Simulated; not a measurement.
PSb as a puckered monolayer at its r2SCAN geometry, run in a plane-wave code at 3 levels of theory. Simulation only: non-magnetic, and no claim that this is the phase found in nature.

The PBE+SOC input:
```yaml
crystal:
  lattice:
    - [4.7329827659, 0.0, 0.0]
    - [0.0, 3.801610206, 0.0]
    - [0.0, 0.0, 29.4362193654]
  atoms:
    - { symbol: P, position: [0.0417702279, 0.0, 0.3593845976] }
    - { symbol: Sb, position: [0.4027329617, 0.5, 0.3695019655] }
    - { symbol: Sb, position: [0.5972670383, 0.5, 0.2759613586] }
    - { symbol: P, position: [0.9582297721, 0.0, 0.2860787264] }
  periodic: [true, true, false]
kpoints:
  mp_grid: { grid: [6, 6, 1] }
  band_path:
    path:
      - [0.0, 0.0, 0.0]
      - [0.5, 0.0, 0.0]
      - [0.5, 0.5, 0.0]
      - [0.0, 0.5, 0.0]
      - [0.382812, 0.0, 0.0]
      - [0.4, 0.0, 0.0]
    npoints: 1
hamiltonian:
  xc: pbe
scf:
  occupations: { method: fermi_dirac, width: 0.02 }
  n_extra_bands: 10
magnetization:
  noncollinear: true
  spin_orbit: true
output:
  forces: true
  stress: true
  eigenvalues: true
  write_density: true
  write_potential: true
  elf: true
  volumetric_format: npy
```

Main results, then, where recorded, the levels near the gap in eV from the Fermi energy (columns number the bands from 0), one row a point of the path (Γ, X, S, Y, Γ–X (0.77), Γ–X (0.80)):
```
Crystal: 4 atoms, lattice volume = 529.645 Å³
Symmetry: 4 space group operations + 4 with time reversal
Magnetic group: BNS 10.43 (UNI 50)
```
```
Basis set: ecut = 420 eV, 10321 PW (Γ)
k-points: 16 of 36
SCF 1 converged in 8 iterations: F = -14484.729836 eV  dr2 = 2.87e-8
Free energy (F): -14484.729836 eV
Fermi energy:    -4.123081 eV
--- Forces (eV/Å), atoms counted from 1 ---
  atom   1  P     -0.23448      0.00000      0.13213
  atom   2  Sb      0.20750      0.00000      0.16461
  atom   3  Sb    -0.20750      0.00000    -0.16461
  atom   4  P       0.23448      0.00000    -0.13213
--- 2D stress c σ (N/m, compression-positive) ---
        0.531016       0.000000       0.000000
        0.000000       0.817723       0.000000
        0.000000       0.000000       0.000000
  P = ½ c Tr σ = 0.6744 N/m
```
```tsv
band_34	band_35	band_36	band_37	band_38	band_39	band_40	band_41	band_42	band_43	band_44	band_45
-1.944	-1.944	-1.550	-1.550	-0.653	-0.653	0.324	0.324	1.393	1.393	2.056	2.056
-1.770	-1.770	-1.181	-1.181	-0.554	-0.554	0.700	0.700	1.530	1.530	2.328	2.328
-3.854	-3.854	-2.093	-2.093	-1.363	-1.363	1.686	1.686	1.976	1.976	3.619	3.619
-2.210	-2.210	-2.005	-2.005	-1.689	-1.689	0.646	0.646	0.879	0.879	1.116	1.116
-1.867	-1.867	-1.658	-1.658	-0.231	-0.231	0.603	0.603	1.579	1.579	2.094	2.094
-1.787	-1.787	-1.627	-1.627	-0.248	-0.248	0.593	0.593	1.586	1.586	2.138	2.138
```

PBE+SOC gives an indirect gap of 0.56 eV, from Γ–X (0.77 of the way from Γ) to Γ; the least direct gap is 0.83 eV at Γ–X (0.77 of the way from Γ).

HSE06+SOC. Against the first input these blocks differ (the band path and keys that only write files left aside):
```yaml
kpoints:
  mp_grid: { grid: [4, 4, 1] }
hamiltonian:
  xc: hse06
output:
  eigenvalues: true
```

```
Basis set: ecut = 420 eV, 10321 PW (Γ)
k-points: 9 of 16
SCF 1 stopped early in 6 iterations: F = -14484.721990 eV  dr2 = 3.19e-5
Exchange kernel: α = 0.2500, screened, ω = 0.2079 Å⁻¹, Wigner–Seitz truncation, v(0) = 1040.0866 eV·Å³, q-mesh 4×4×1
SCF 2 stopped early in 7 iterations: F = -14485.044980 eV  dr2 = 1.29e-6
hybrid outer 1: dexx = +1.235e-2 eV, tail = 6.58e-5 eV
SCF 3 converged in 4 iterations: F = -14485.044783 eV  dr2 = 3.36e-8
hybrid outer 2: dexx = +1.121e-6 eV, tail = 8.14e-8 eV, Δε = 1.59e-3 eV
Free energy (F): -14485.044783 eV
Fermi energy:    -4.278681 eV
```
```tsv
band_34	band_35	band_36	band_37	band_38	band_39	band_40	band_41	band_42	band_43	band_44	band_45
-2.291	-2.291	-1.855	-1.855	-0.888	-0.888	0.656	0.656	1.807	1.807	2.582	2.582
-2.102	-2.102	-1.375	-1.375	-0.656	-0.656	1.030	1.030	1.958	1.958	2.828	2.828
-4.354	-4.354	-2.519	-2.519	-1.658	-1.658	2.094	2.094	2.447	2.447	4.266	4.266
-2.547	-2.547	-2.343	-2.343	-2.016	-2.016	1.004	1.004	1.185	1.185	1.533	1.533
-2.154	-2.154	-1.965	-1.965	-0.369	-0.369	0.993	0.993	2.007	2.007	2.555	2.555
-2.093	-2.093	-1.899	-1.899	-0.381	-0.381	0.974	0.974	2.015	2.015	2.605	2.605
```

With HSE06+SOC the valence top lies at Γ–X (0.77 of the way from Γ) and the conduction bottom at Γ, 1.03 eV higher; the smallest vertical gap, at Γ–X (0.80 of the way from Γ), is 1.35 eV.

Hartree-Fock. Against the first input these blocks differ (the band path and keys that only write files left aside):
```yaml
kpoints:
  mp_grid: { grid: [4, 4, 1] }
hamiltonian:
  xc: hf
scf:
  occupations: { method: fixed }
  n_extra_bands: 5
```
(magnetization left out)

```
Basis set: ecut = 420 eV, 10321 PW (Γ)
k-points: 9 of 16
SCF 1 stopped early in 5 iterations: F = -14298.139773 eV  dr2 = 2.66e-5
Exchange kernel: α = 1.0000, full range, Wigner–Seitz truncation, v(0) = 13732.2583 eV·Å³, q-mesh 4×4×1
SCF 2 stopped early in 6 iterations: F = -14331.675547 eV  dr2 = 1.71e-4
hybrid outer 1: dexx = +1.248e0 eV, tail = 1.61e-2 eV
SCF 3 stopped early in 5 iterations: F = -14331.661116 eV  dr2 = 7.07e-7
hybrid outer 2: dexx = +1.471e-3 eV, tail = 7.09e-5 eV, Δε = 1.90e-2 eV, ΔF = 2.09e-1 eV/Å
SCF 4 converged in 8 iterations: F = -14331.660971 eV  dr2 = 2.65e-11
hybrid outer 3: dexx = +1.859e-5 eV, tail = 7.44e-7 eV, Δε = 2.19e-3 eV, ΔF = 2.06e-2 eV/Å
SCF 5 converged in 5 iterations: F = -14331.660969 eV  dr2 = 1.74e-10
hybrid outer 4: dexx = +2.216e-7 eV, tail = 1.13e-8 eV, Δε = 2.22e-4 eV, ΔF = 3.52e-4 eV/Å
SCF 6 converged in 3 iterations: F = -14331.660969 eV  dr2 = 9.23e-11
hybrid outer 5: dexx = +2.921e-9 eV, tail = 9.18e-10 eV, Δε = 1.18e-5 eV, ΔF = 1.27e-4 eV/Å
Free energy (F): -14331.660969 eV
Fermi energy:    -6.534346 eV
--- Forces (eV/Å), atoms counted from 1 ---
  atom   1  P       0.60978      0.00000      0.13049
  atom   2  Sb    -0.62288      0.00000    -0.28300
  atom   3  Sb      0.62288      0.00000      0.28300
  atom   4  P     -0.60978      0.00000    -0.13049
--- 2D stress c σ (N/m, compression-positive) ---
        1.160168       0.000000       0.000000
        0.000000       1.505585       0.000000
        0.000000       0.000000       0.000000
  P = ½ c Tr σ = 1.3329 N/m
```
```tsv
band_17	band_18	band_19	band_20	band_21	band_22
-2.263	-1.696	-0.578	5.749	6.881	6.981
-1.936	-0.917	0.000	6.589	7.654	8.256
-4.693	-2.774	-1.491	7.612	8.107	10.209
-2.396	-2.206	-1.991	6.481	6.482	7.188
-1.863	-1.851	0.252	6.640	7.513	7.847
-1.880	-1.659	0.248	6.608	7.619	7.848
```

Hartree-Fock gives an indirect gap of 5.50 eV, from Γ–X (0.77 of the way from Γ) to Γ; the least direct gap is 6.33 eV at Γ. With the atoms held, the mean in-plane stress is +1.3 N/m (compression positive). The stress of a hybrid is loosely converged here.

The hybrids run on coarser meshes, which limits their stresses and small splittings of levels.

Totals of different functionals, or with and without spin-orbit coupling, can't be compared.

Only the levels marked +SOC include spin-orbit coupling.

The meshes of the hybrids are coarse, so their gaps aren't converged to the digits shown.

For some runs the program warns that the potential is rough where the density is thin, which bears on empty states near the vacuum.

Time and hardware: 6 timed runs behind this (inputs of 4 atoms) needed 9.6 to 57 s of wall time each (median 35 s), on 2 threads of AMD EPYC 7R13 (Zen 3), plus one NVIDIA H100 GPU for 5 of the runs. Of these: PBE band structure, 9.6 s on 2 threads; r2SCAN relaxation, 32 s on one NVIDIA H100 GPU, with 2 threads; PBE relaxation, 38 s on one NVIDIA H100 GPU, with 2 threads. Each time covers all that its run computed. The hosts were shared, so the times are rough. The program was a development build.
